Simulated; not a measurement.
A crystal relaxed with r2SCAN in a plane-wave code has space group R3m:H (No. 160) and a = 3.446 Å, c = 33.940 Å.

```json
{"atom": "Xx", "site": "3a", "x": "0.6667", "y": "0.3333", "z": "0.3324"}
{"atom": "In", "site": "3a", "x": "0.6667", "y": "0.3333", "z": "0.0801"}
{"atom": "In", "site": "3a", "x": "0.3333", "y": "0.6667", "z": "0.1666"}
{"atom": "In", "site": "3a", "x": "0.0000", "y": "0.0000", "z": "0.2530"}
{"atom": "N", "site": "3a", "x": "0.6667", "y": "0.3333", "z": "0.0159"}
{"atom": "N", "site": "3a", "x": "0.3333", "y": "0.6667", "z": "0.1032"}
{"atom": "N", "site": "3a", "x": "0.0000", "y": "0.0000", "z": "0.1897"}
{"atom": "N", "site": "3a", "x": "0.6667", "y": "0.3333", "z": "0.2757"}
```

The r2SCAN gap is direct at Γ: 0.13 eV. With HSE06 the gap is 0.79 eV and direct, at Γ. With PBE the gap closes, the bands meeting at Γ. Meshes: r2SCAN 8×8×8, HSE06 6×6×6, PBE 8×8×8.

Question: Which element is Xx?
A. B
B. Tl
C. Al
D. Ga

Answer: D. Xx is Ga: In3GaN4 as one 8-atom ordering (R3m) on the zincblende lattice. Around Ga lie 4 N at 1.92–2.07 Å; around In lie 4 N at 2.14–2.18 Å; around In lie 4 N at 2.14–2.15 Å; around In lie 4 N at 2.13–2.15 Å; around N lie 3 Ga at 2.07 Å and 1 In at 2.18 Å; around N lie 4 In at 2.14–2.15 Å; around N lie 1 Ga at 1.92 Å and 3 In at 2.13 Å.

These are computed values for a spin-unpolarised cell that may be hypothetical; none is a measurement.

Spin-orbit coupling is left out, which matters wherever the heavy atoms make up the band edges.

Wall times with 8 atoms in the input: PBE band structure, 14 s; r2SCAN single point, 32 s; PBE relaxation, 80 s; r2SCAN relaxation, 2.3 min; HSE06 single point, 8 min. They ran on 4 threads of Arm Neoverse V2. Launch command: `dft run input.yaml --threads 4 --pin off --max-ram 6451MiB --backend cpu --events-out ev --progress --plain --runs-dir out`. This isn't a like-for-like benchmark. The hosts were shared, and the program was a development build.
